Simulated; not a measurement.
All numbers below come from DFT PBE, scalar-relativistic, plane waves, PAW, and for the lanthanide a 4f-in-core norm-conserving potential. All cells share a 690 eV cutoff and Γ-centred k meshes spaced at most about 0.3 Å⁻¹ (about 0.25 or finer for metals, 2π included). No spin polarisation.

The zero of energy is the elements' standard structures at the same level (F₂ as a molecule); no fitted shifts are applied.

All energies are static (0 K, no zero-point motion). Larger cells and other orderings weren't all tried, so the list isn't exhaustive. An odd number of valence electrons (the lanthanide is held trivalent, its 4f shell in the core) allows no gap without spin; another valence of the lanthanide, a larger cell or a magnetic state could open one.

A search for Sm2F gave 5 distinct relaxed structures. Coordination counts F atoms around Sm (those within 1.25 times the shortest such distance or 1.15 times the sum of covalent radii, 1.27 where that leaves under three; the shortest distance is added where it exceeds 1.18 times the sum of covalent radii; a slash parts the counts of unlike sites). Cells relaxed within their symmetry can be saddle points.

Q: What is the best candidate for Sm2F?

A: The one with space group P-4m2 (No. 115), reached from: HoSb2 type (C222), changed on relaxing. It has a = 3.813 Å, c = 5.622 Å, 27.2 Å³/atom, no gap on the mesh. Sm is surrounded by 2 F at 2.37 Å and 12 Sm at 3.81–3.90 Å; around F lie 4 Sm at 2.37 Å. Its energy over the elements is −1.58 eV/atom. It lies below the elements, which doesn't yet make it stable against other compounds or structures. An observed structure of this formula, if there is one, may be missing.

```
Sm F
1.0
     3.81297    0.00000    0.00000
     0.00000    3.81297    0.00000
     0.00000    0.00000    5.62208
Sm F
2 1
Direct
  0.00000 0.50000 0.25113
  0.50000 0.00000 0.74887
  0.00000 0.00000 0.00000
```

Q: How much higher is the P6/mmm structure with 25.6 Å³/atom and coordination Sm 3 (reached from: random cell)?

A: 1.29 eV/atom. It has no gap on its mesh.

Q: How much higher is the F-43m structure with 23.9 Å³/atom and coordination Sm 4/6 from 3.3 Å (reached from: Cu2Se type (F-43m))?

A: 1.70 eV/atom. It has no gap on its mesh.

Some candidate types were left out of the draw beforehand, so a known form may be missing.

The lanthanide is trivalent by construction, without f bands, f moments or other valences. The reference runs of the other elements, and any phases without the lanthanide, used 420 eV, which shifts energies against them by under 10 meV/atom. The lanthanide's reference is the lowest of its hcp, dhcp and fcc cells.
